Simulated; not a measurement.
This AlIn₂N₃ structure is the end of a relaxation. The cell was found from a structure generator's guess, not taken from experiment.

All numbers below come from an electronic-structure code, DFT PBE, scalar-relativistic, plane waves, PAW. Cutoff 420 eV, Γ-centred mesh, Gaussian smearing, no spin polarisation.

```xyz
6
Lattice="-1.7008 1.7008 7.2830 1.7008 -1.7008 7.2830 1.7008 1.7008 -7.2830" Properties=species:S:1:pos:R:3 pbc="T T T"
Al    0.0000    0.0000    7.2830
In    0.0000    0.0000   12.2576
In    0.0000    0.0000    2.3083
N     1.7008    0.0000    6.3261
N     1.7008    0.0000    0.9569
N     0.0000    1.7008    3.6415
```

The zero of energy is the elements' standard structures at the same level (N₂ as a molecule); no fitted shifts are applied.

Question: Find its symmetry and describe it.

Answer: I-4m2 (No. 119), with Al and In ordered on zinc blende sites. Conventional cell: a = 3.402 Å, c = 14.566 Å. Al is surrounded by 4 N at 1.95 Å; In is surrounded by 4 N at 2.16–2.17 Å; N on a site of symmetry 2mm has 2 Al at 1.95 Å and 2 In at 2.17 Å; N on a site of symmetry -4m2 has 4 In at 2.16 Å.

Question: How far does it lie from the elements in energy?

Answer: −0.304 eV/atom. Whether it is stable depends on the other phases of the system, which aren't compared here.

Question: Is it a metal?

Answer: No, the gap on the 14×14×14 mesh is 0.42 eV.

The last run used a 14×14×14 mesh for its 6-atom cell and Gaussian smearing of 0.02 eV. Kohn–Sham gaps at this level usually fall short of measured ones. A structure relaxed within its symmetry needn't be a true minimum.

Wall-clock times with 6 atoms in the input, where recorded: PBE single point (2 runs), 12 to 52 s each; PBE cell relaxation (2 runs), 1.7 to 5.1 min each. They ran on one thread of Intel Xeon at 2.5 GHz (Skylake/Cascade Lake). Launch command: `dft run input.yaml --threads 1 --pin off --max-ram 2560MiB --backend cpu --events-out ev --progress --plain --runs-dir out`. Each time covers all that its run computed. The hosts were shared, and the program was a development build.
